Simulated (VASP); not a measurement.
# In: training a machine-learned force field on the fly

In, Im-3m (no. 229), 36 atoms in the cell. PBE, on-the-fly training of a machine-learned force field; PAW potentials In (PBE set).

Ensemble: NpT.

## Input

INCAR.step1:
```
SYSTEM = In
ALGO = Fast
EDIFF = 1E-5
ENCUT = 260
GGA = PE
IBRION = 0
ISIF = 3
ISMEAR = -1
ISYM = 0
KPAR = 4
LANGEVIN_GAMMA = 10
LANGEVIN_GAMMA_L = 10
LASPH = .True.
LCHARG = .False.
LREAL = Auto
LWAVE = .False.
MDALGO = 3
ML_LMLFF = .True.
ML_MODE = train
NCORE = 2
NELM = 60
NSW = 2500
PMASS = 100
POTIM = 4.0
PREC = Normal
RANDOM_SEED = 713655 0 0
SIGMA = 0.05
TEBEG = 116
TEEND = 503
```

INCAR.step2, as INCAR.step1 but for:
```
- NSW = 2500
- TEBEG = 116
- TEEND = 503
+ NSW = 1250
+ TEBEG = 817
+ TEEND = 817
```

INCAR.step3, as INCAR.step2 but for:
```
- NSW = 1250
- TEEND = 817
+ NSW = 2500
+ TEEND = 408
```

INCAR.step4:
```
SYSTEM = In
ALGO = Fast
EDIFF = 1E-5
ENCUT = 260
GGA = PE
ISMEAR = -1
ISYM = 0
KPAR = 4
LASPH = .True.
LCHARG = .False.
LREAL = Auto
LWAVE = .False.
ML_LMLFF = .True.
ML_MODE = refit
NCORE = 2
NELM = 60
PREC = Normal
SIGMA = 0.05
```

KPOINTS:
```
k-points
0
Monkhorst-Pack
  2 2 2
```

ICONST:
```
LA 1 2 0
LA 1 3 0
LA 2 3 0
LR 1 0
LR 2 0
LR 3 0
S 1 0 0 0 0 0 0
S 0 1 0 0 0 0 0
S 0 0 1 0 0 0 0
S 0 0 0 1 -1 0 0
S 0 0 0 1.3333333 0 -1 0
```

POSCAR.step1:
```
In
1.0
   -5.6475757200      5.6475757200      5.6475757200
    5.6475757200     -5.6475757200      5.6475757200
    7.5301009600      7.5301009600     -7.5301009600
In
36
Direct
    0.0000000000      0.0000000000      0.0000000000
    0.0000000000      0.0000000000      0.2500000000
    0.0000000000      0.0000000000      0.5000000000
    0.0000000000      0.0000000000      0.7500000000
    0.0000000000      0.3333333333      0.0000000000
    0.0000000000      0.3333333333      0.2500000000
    0.0000000000      0.3333333333      0.5000000000
    0.0000000000      0.3333333333      0.7500000000
    0.0000000000      0.6666666667      0.0000000000
    0.0000000000      0.6666666667      0.2500000000
    0.0000000000      0.6666666667      0.5000000000
    0.0000000000      0.6666666667      0.7500000000
    0.3333333333      0.0000000000      0.0000000000
    0.3333333333      0.0000000000      0.2500000000
    0.3333333333      0.0000000000      0.5000000000
    0.3333333333      0.0000000000      0.7500000000
    0.3333333333      0.3333333333      0.0000000000
    0.3333333333      0.3333333333      0.2500000000
    0.3333333333      0.3333333333      0.5000000000
    0.3333333333      0.3333333333      0.7500000000
    0.3333333333      0.6666666667      0.0000000000
    0.3333333333      0.6666666667      0.2500000000
    0.3333333333      0.6666666667      0.5000000000
    0.3333333333      0.6666666667      0.7500000000
    0.6666666667      0.0000000000      0.0000000000
    0.6666666667      0.0000000000      0.2500000000
    0.6666666667      0.0000000000      0.5000000000
    0.6666666667      0.0000000000      0.7500000000
    0.6666666667      0.3333333333      0.0000000000
    0.6666666667      0.3333333333      0.2500000000
    0.6666666667      0.3333333333      0.5000000000
    0.6666666667      0.3333333333      0.7500000000
    0.6666666667      0.6666666667      0.0000000000
    0.6666666667      0.6666666667      0.2500000000
    0.6666666667      0.6666666667      0.5000000000
    0.6666666667      0.6666666667      0.7500000000
```

Commands (each step's output is kept before the next begins):
```
cat potpaw_PBE.64/In/POTCAR > POTCAR
cp INCAR.step1 INCAR
cp POSCAR.step1 POSCAR
mpirun -np 8 vasp_std > vasp.out
cp ML_ABN ../ML_AB1
cp ML_ABN ML_AB
cp INCAR.step2 INCAR
mpirun -np 8 vasp_std > vasp.out
cp ML_ABN ../ML_AB1
cp CONTCAR POSCAR
cp ML_ABN ML_AB
cp INCAR.step3 INCAR
mpirun -np 8 vasp_std > vasp.out
cp ML_ABN ../ML_AB1
cp ML_FFN ../ML_FFB
cp ML_ABN ML_AB
cp INCAR.step4 INCAR
mpirun -np 8 vasp_std > vasp.out
cp ML_FFN ../ML_FF
```

## Result

- Force error on the training data (eV/Å): 0.0435
- Energy error on the training data (eV/atom): 0.00773
- Steps with first-principles forces: 293
- Steps in all: 6250

Stages of the training:

| From (K) | To (K) | Steps | With first-principles forces | Force error (eV/Å) |
|---|---|---|---|---|
| 116 | 503 | 2500 | 165 | 0.0380 |
| 817 | 817 | 1250 | 91 | 0.0426 |
| 817 | 408 | 2500 | 37 | 0.0440 |

ICONST holds the cell's shape from the second stage on; the first runs without it.

The force field was trained in 6250 steps, 293 of them with a first-principles calculation.

VASP 6.6.1 took 3657 s on 8 cores (Intel Xeon Platinum 8488C (Sapphire Rapids)), a shared host.
